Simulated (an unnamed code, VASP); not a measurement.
GeH in VASP and in the unnamed code

INCAR

```
SYSTEM = GeH
PREC = Accurate ; ENCUT = 520
EDIFF = 1E-6 ; ISMEAR = -1
SIGMA = 0.0189 ; LREAL = .FALSE.
LASPH = .TRUE. ; NELM = 80
ALGO = Normal ; ISIF = 2
LWAVE = .FALSE. ; LCHARG = .FALSE.
GGA = PE ; NBANDS = 14
```

Contents of KPOINTS:

```
Automatic mesh
0
G
  12 12 12
  0 0 0
```

The input POSCAR:

```
GeH
1.0
    0.0000000000      2.3639690000      2.3639690000
    2.3639690000      0.0000000000      2.3639690000
    2.3639690000      2.3639690000      0.0000000000
Ge H
1 1
Direct
    0.2500000000      0.2500000000      0.2500000000
    0.0000000000      0.0000000000      0.0000000000
```

Input for the unnamed code:

```yaml
crystal:
  lattice:
    - [0.0, 2.363969, 2.363969]
    - [2.363969, 0.0, 2.363969]
    - [2.363969, 2.363969, 0.0]
  atoms:
    - { symbol: Ge, position: [0.25, 0.25, 0.25] }
    - { symbol: H, position: [0.0, 0.0, 0.0] }
  symmetry: { tolerance: 0.0003 }
kpoints:
  mp_grid: { grid: [12, 12, 12], shift: [0, 0, 0] }
  band_path:
    path:
      - [0.0, 0.0, 0.0]
      - [-0.5, -0.5, 0.0]
      - [-0.375, -0.375, 0.25]
      - [-0.375, 0.0, 0.375]
      - [0.0, 0.0, 0.0]
      - [0.0, 0.0, 0.5]
      - [-0.5, -0.25, 0.25]
      - [-0.5, -0.5, 0.0]
    npoints: 8
magnetization:
  spin_polarized: false
scf:
  occupations: { method: fermi_dirac, width: 0.0189 }
  lower_state_search: "off"
  max_iter: 200
hamiltonian:
  pseudopotentials: { kind: paw }
  xc: pbe
basis:
  ecutwfc: 420
  fft_grid_basis: typed
output:
  forces: true
  stress: true
  eigenvalues: true
  bader: true
  populations: true
  elf: true
  write_potential: true
  volumetric_format: npy
  dos:
    e_range: [-12, 8]
    de: 0.05
    projected: { site_lists: { Ge: [Ge], H: [H] } }
checkpoint:
  read: saved_state
```

Alike in both runs: task single point; functional PBE; k mesh 12 × 12 × 12; occupations fermi-dirac, width 0.0189 eV; no spin polarisation.

|  | VASP | unnamed code |
| --- | --- | --- |
| version | VASP 6.6.1 | unnamed code |
| potentials or method | VASP PAW PBE potentials, release 64 (Ge_d, H) | PAW plane waves |
| plane-wave cutoff (eV) | 520 | 420 |
| valence electrons in the cell | 15 | 15 |

The unnamed code gave:

```
pressure (GPa) : -1.8
```

Problem. Estimate VASP's values.

Solution. Pressure (GPa): -2.0.

With one functional, cell and mesh, what is left measures potentials, basis and numerics.
